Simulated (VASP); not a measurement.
# MgZnO2 in VASP: one cell, several levels of theory, part 2 of 2

The system is an ordered 4-atom cell of MgZnO2 on the rocksalt lattice (Cmmm), a generated structure that needn't be the ground state.

VASP 6.6.1, plane waves, PAW. Earlier steps stand in the parts before.

### 3 r2SCAN at this geometry

INCAR

```
ENCUT = 520.000000
SIGMA = 0.010000
EDIFF = 1.00e-07
ALGO = Normal
METAGGA = R2SCAN
PREC = Accurate
IBRION = -1
ISIF = 2
ISMEAR = 0
NBANDS = 21
NELM = 120
NSW = 0
LASPH = .TRUE.
LCHARG = .TRUE.
LELF = .TRUE.
LWAVE = .FALSE.
LREAL = .FALSE.
```

KPOINTS

```
KPOINTS created by Atomic Simulation Environment
0
Gamma
8 8 6
0 0 0
```

KPOINTS_OPT

```
special points
6
Reciprocal
0.0000000000 0.0000000000 0.0000000000 1
0.0000000000 0.5000000000 0.0000000000 1
0.5000000000 0.5000000000 0.0000000000 1
0.0000000000 0.0000000000 0.5000000000 1
0.0000000000 0.5000000000 0.5000000000 1
0.5000000000 0.5000000000 0.5000000000 1
```

POSCAR

```
Mg O  Zn
 1.0000000000000000
     2.9993138445000000    0.0205452998000000    0.0000000000000000
     0.0205452998000000    2.9993138445000000    0.0000000000000000
     0.0000000000000000    0.0000000000000000    4.2340485834999999
 Mg  O   Zn
   1   2   1
Cartesian
  0.0000000000000000  0.0000000000000000  0.0000000000000000
  0.0000000000000000  0.0000000000000000  2.1170242917500004
  1.5099295721500003  1.5099295721500003  0.0000000000000000
  1.5099295721500003  1.5099295721500003  2.1170242917500004
```

Launch:

```bash
$ mpirun -np 1 vasp_std
```

Printed to the terminal (iteration lines stand in OSZICAR):

```text
POSCAR found type information on POSCAR MgO Zn
 POSCAR found :  3 types and       4 ions
 -----------------------------------------------------------------------------
|                                                                             |
|                                                                             |
|     You enforced a specific xc type in the INCAR file but a different       |
|     I HOPE YOU KNOW WHAT YOU ARE DOING!                                     |
|                                                                             |
 -----------------------------------------------------------------------------

 LDA part: xc-table for (None), standard interpolation
 POSCAR, INCAR and KPOINTS ok, starting setup
 FFT: planning ... GRIDC
 FFT: planning ... GRID_SOFT
 FFT: planning ... GRID
 WAVECAR not read
 entering main loop
 Start KPOINTS_OPT (optional k-point list driver)
k-point batch [1-6\6]
```

OSZICAR:

```text
N       E                     dE             d eps       ncg     rms          rms(c)
DAV:   1     0.176209680135E+03    0.17621E+03   -0.13901E+04  3616   0.162E+03
DAV:   2    -0.250863907100E+02   -0.20130E+03   -0.18874E+03  3723   0.367E+02
DAV:   3    -0.425024609782E+02   -0.17416E+02   -0.17271E+02  4109   0.107E+02
DAV:   4    -0.427298915049E+02   -0.22743E+00   -0.22731E+00  3852   0.124E+01
DAV:   5    -0.427312041379E+02   -0.13126E-02   -0.13126E-02  4002   0.993E-01    0.116E+01
DAV:   6    -0.339124300715E+02    0.88188E+01   -0.54257E+00  4785   0.613E+01    0.769E+00
DAV:   7    -0.341045121267E+02   -0.19208E+00   -0.26301E+00  3748   0.150E+01    0.411E+00
DAV:   8    -0.341303002645E+02   -0.25788E-01   -0.17922E-01  4518   0.467E+00    0.160E+00
DAV:   9    -0.341228597556E+02    0.74405E-02   -0.40583E-02  4642   0.264E+00    0.183E-01
DAV:  10    -0.341231024317E+02   -0.24268E-03   -0.71115E-03  4603   0.109E+00    0.960E-02
DAV:  11    -0.341233295740E+02   -0.22714E-03   -0.14313E-03  3668   0.321E-01    0.452E-02
DAV:  12    -0.341232601863E+02    0.69388E-04   -0.95856E-05  3930   0.143E-01    0.135E-02
DAV:  13    -0.341232518215E+02    0.83648E-05   -0.13241E-05  3899   0.282E-02    0.295E-03
DAV:  14    -0.341232502928E+02    0.15287E-05   -0.12848E-06  4109   0.169E-02    0.125E-03
DAV:  15    -0.341232492645E+02    0.10283E-05   -0.15702E-07  2592   0.349E-03    0.175E-03
DAV:  16    -0.341232498151E+02   -0.55055E-06   -0.12743E-07  2044   0.316E-03    0.415E-04
DAV:  17    -0.341232497724E+02    0.42663E-07   -0.22773E-08  1924   0.171E-03
   1 F= -.34123250E+02 E0= -.34123250E+02  d E =-.893544E-13
       N       E                     dE             ncg
DAV:   1     0.450856854510E+04   -0.40674E+04      252
DAV:   2     0.329423617717E+04   -0.12143E+04      267
DAV:   3     0.318879304755E+04   -0.10544E+03      287
DAV:   4     0.318744807280E+04   -0.13450E+01      272
DAV:   5     0.318744040031E+04   -0.76725E-02      292
DAV:   6     0.318744031051E+04   -0.89804E-04      275
DAV:   7     0.318744030925E+04   -0.12571E-05      297
DAV:   8     0.318744030923E+04   -0.19569E-07      234
```

Parts of OUTCAR:

```text
k-points           NKPTS =     84   k-points in BZ     NKDIM =     84   number of bands    NBANDS=     21

   NELECT =      26.0000    total number of electrons

   dimension x,y,z NGX =    24 NGY =   24 NGZ =   32
   dimension x,y,z NGXF=    48 NGYF=   48 NGZF=   64

  energy-cutoff  :      520.00
  volume of cell :       38.09
      direct lattice vectors                 reciprocal lattice vectors
     2.999313845  0.020545300  0.000000000     0.333425235 -0.002283963  0.000000000
     0.020545300  2.999313845  0.000000000    -0.002283963  0.333425235  0.000000000
     0.000000000  0.000000000  4.234048583     0.000000000  0.000000000  0.236180568

 k-points in reciprocal lattice and weights: KPOINTS created by Atomic Simulation Env
   0.00000000  0.00000000  0.00000000       0.003
   0.12500000 -0.00000000  0.00000000       0.010
   0.25000000 -0.00000000  0.00000000       0.010
   0.37500000 -0.00000000  0.00000000       0.010
   0.50000000 -0.00000000  0.00000000       0.005
   0.12500000  0.12500000  0.00000000       0.005
   0.25000000  0.12500000  0.00000000       0.010
   0.37500000  0.12500000  0.00000000       0.010
[... 76 more k-points ...]

 E-fermi :   3.3443

 k-point     1 :       0.0000    0.0000    0.0000
  band No.  band energies     occupation
      1     -16.3120      2.00000
      2     -14.8238      2.00000
      3      -2.2996      2.00000
      4      -1.9979      2.00000
      5      -1.5089      2.00000
      6      -1.5050      2.00000
      7      -1.4756      2.00000
      8      -1.2274      2.00000
      9       0.3932      2.00000
     10       0.5071      2.00000
     11       1.8906      2.00000
     12       1.8953      2.00000
     13       1.9370      2.00000
     14       5.6003      0.00000
     15      11.1842      0.00000
     16      13.3409      0.00000
     17      15.5641      0.00000
     18      20.2529      0.00000
     19      20.3561      0.00000
     20      20.6357      0.00000
     21      20.8055      0.00000

 k-point     2 :       0.1250   -0.0000    0.0000
  band No.  band energies     occupation
      1     -16.2006      2.00000
      2     -14.8058      2.00000
      3      -2.3014      2.00000
      4      -2.0800      2.00000
      5      -1.7555      2.00000
      6      -1.5021      2.00000
      7      -1.3910      2.00000
      8      -1.3488      2.00000
      9       0.1821      2.00000
     10       0.7403      2.00000
     11       1.2594      2.00000
     12       1.8172      2.00000
     13       2.0290      2.00000
     14       6.4232      0.00000
     15      11.6440      0.00000
     16      13.5938      0.00000
     17      15.4223      0.00000
     18      18.6179      0.00000
     19      19.6275      0.00000
     20      20.4458      0.00000
     21      20.5274      0.00000

 k-point     3 :       0.2500   -0.0000    0.0000
  band No.  band energies     occupation
      1     -15.8959      2.00000
      2     -14.7884      2.00000
      3      -2.5973      2.00000
      4      -2.3119      2.00000
      5      -2.2304      2.00000
      6      -1.4901      2.00000
      7      -1.4236      2.00000
      8      -1.0580      2.00000
      9      -0.3133      2.00000
     10       0.2945      2.00000
     11       1.1245      2.00000
     12       1.5758      2.00000
     13       2.4207      2.00000
     14       8.0039      0.00000
     15      12.6177      0.00000
     16      13.8011      0.00000
     17      15.0053      0.00000
     18      16.8861      0.00000
     19      18.5652      0.00000
     20      19.5292      0.00000
     21      21.1879      0.00000

 k-point     4 :       0.3750   -0.0000    0.0000
  band No.  band energies     occupation
      1     -15.4871      2.00000
      2     -14.8606      2.00000
      3      -3.2832      2.00000
      4      -2.5790      2.00000
      5      -2.3273      2.00000
      6      -1.4780      2.00000
      7      -1.3453      2.00000
      8      -1.0466      2.00000
      9      -0.5957      2.00000
     10       0.0015      2.00000
     11       1.2013      2.00000
     12       1.3000      2.00000
     13       2.9231      2.00000
     14       9.6829      0.00000
     15      12.7852      0.00000
     16      13.9574      0.00000
     17      14.4644      0.00000
     18      15.9966      0.00000
     19      17.3626      0.00000
     20      18.5584      0.00000
     21      20.9801      0.00000

[... the tables of k-points 5 to 84 left out ...]

  Total        0.0579282      0.0579282      0.0519590     -0.2575144      0.0000000      0.0000000
  in kB        2.4368065      2.4368065      2.1857082    -10.8326012      0.0000000      0.0000000
  external PRESSURE =       2.3531071 kB  Pullay stress =       0.0000000 kB

 POSITION                                       TOTAL-FORCE (eV/Angst)
 -----------------------------------------------------------------------------------
      0.00000      0.00000      0.00000         0.000000      0.000000      0.000000
      0.00000      0.00000      2.11702         0.000000      0.000000      0.000000
      1.50993      1.50993      0.00000        -0.000000      0.000000      0.000000
      1.50993      1.50993      2.11702        -0.000000      0.000000      0.000000
 -----------------------------------------------------------------------------------
    total drift:                                0.000000     -0.000000     -0.000000

  FREE ENERGIE OF THE ION-ELECTRON SYSTEM (eV)
  ---------------------------------------------------
  free  energy   TOTEN  =       -34.1232497724 eV

  energy  without entropy=      -34.1232497724  energy(sigma->0) =      -34.12324977
```

Hardware: 1 MPI rank of Intel Xeon Platinum 8488C, shared host.

The levels at the points of KPOINTS_OPT are read from vasprun.xml.

Levels at the named points, in eV from the top of band v (v: the last filled band by count, c: the next):

| point | v−1 | v | c | c+1 |
| --- | --- | --- | --- | --- |
| Γ | -1.40 | -1.36 | 2.30 | 7.88 |
| X | -1.96 | -0.15 | 7.99 | 8.07 |
| M | -2.79 | -2.68 | 5.00 | 9.70 |
| Z | -1.74 | -1.68 | 5.71 | 7.38 |
| R | -0.17 | 0.00 | 6.49 | 6.95 |
| A | -3.07 | -2.16 | 7.80 | 10.64 |

Gap with r2SCAN: 2.30 eV, valence top at R, conduction bottom at Γ. Least direct gap: 3.66 eV. The pressure is 0.24 GPa; the forces vanish within 0.01 eV/Å.

The maps below are laid out on this run's own conventional cell (a, b, c = 4.213, 4.271, 4.234 Å).

Density in a lattice plane of the grid's cell (edges 4.21 and 4.23 Å, at 0.000 of the third edge), which holds Mg and O and Zn.

Ten even steps from ' ' (0.03 e/Å³) to '@' (20.00 e/Å³):
```
                  ..::------::..                
                    ....::....                  
                                                
                                                
                                                
                                                
                      ......                    
::....            ..::--==--::..            ....
----::..          ::==**%%**==::          ..::--
==--::..          ::++%%@@%%++::          ..::--
----::..          ::==**%%**==::          ..::--
::....            ..::--==--::..            ....
                      ......                    
                                                
                                                
                                                
                                                
                    ....::....                  
                  ..::------::..                
                  ..::--==--::..                
```
Columns run along the first of these edges and rows up along the second, over one cell in 24 and 20 even steps from the bottom left corner. Atoms in the plane (fractional): Mg at (0.00, 0.00), O at (0.00, 0.50), Zn at (0.50, 0.50), O at (0.50, 0.00).

ELF in the same plane.

Values, 12 rows by 12 columns:
```
0.00 0.00 0.12 0.55 0.79 0.80 0.67 0.80 0.79 0.55 0.12 0.00
0.24 0.11 0.06 0.22 0.54 0.71 0.75 0.71 0.54 0.22 0.06 0.11
0.68 0.55 0.22 0.09 0.15 0.22 0.24 0.22 0.15 0.09 0.22 0.55
0.84 0.80 0.54 0.15 0.12 0.14 0.12 0.14 0.12 0.15 0.54 0.80
0.72 0.81 0.72 0.22 0.14 0.03 0.01 0.03 0.14 0.22 0.72 0.81
0.30 0.68 0.77 0.24 0.12 0.01 0.03 0.01 0.12 0.24 0.77 0.68
0.72 0.81 0.72 0.22 0.14 0.03 0.01 0.03 0.14 0.22 0.72 0.81
0.84 0.80 0.54 0.15 0.12 0.14 0.12 0.14 0.12 0.15 0.54 0.80
0.68 0.55 0.22 0.09 0.15 0.22 0.24 0.22 0.15 0.09 0.22 0.55
0.24 0.11 0.06 0.22 0.54 0.71 0.75 0.71 0.54 0.22 0.06 0.11
0.00 0.00 0.12 0.55 0.79 0.80 0.67 0.80 0.79 0.55 0.12 0.00
0.00 0.01 0.24 0.67 0.84 0.70 0.29 0.70 0.84 0.67 0.24 0.01
```
Columns run along the first of these edges and rows up along the second, over one cell in 12 and 12 even steps from the bottom left corner. Atoms in the plane (fractional): Mg at (0.00, 0.00), O at (0.00, 0.50), Zn at (0.50, 0.50), O at (0.50, 0.00).

Both are smooth fields of the valence electrons: close to the nuclei they are not physical.

The highest ELF values outside the cores: 0.85 in the shell around O, 0.6 Å from O.

### 4 Summary

This closing draws on all 2 parts.

| level | gap (eV) | pressure (GPa) | unnamed code: gap (eV) | unnamed code: pressure (GPa) |
| --- | --- | --- | --- | --- |
| PBE | 1.62 | 7.03 | 1.65 | 6.79 |
| r2SCAN | 2.30 | 0.24 | 2.32 | 0.06 |

**Reading.** The gap runs from 1.62 eV (PBE) to 2.30 eV (r2SCAN). The pressure is highest with PBE (7.0 GPa) and lowest with r2SCAN (0.2 GPa), which orders the cells that they would relax to. The two programs agree on the gap within 0.04 eV, far less than the spread between functionals. The two codes have different PAW datasets and cutoffs. VASP's cell holds 26 valence electrons and the unnamed code's 34.

Wall time of the runs with 4 atoms in the input: PBE single point, 43 s; r2SCAN single point, 3.2 min. They ran on one MPI rank of Intel Xeon Platinum 8488C. This isn't a like-for-like benchmark. The machines were shared, so the times are rough.
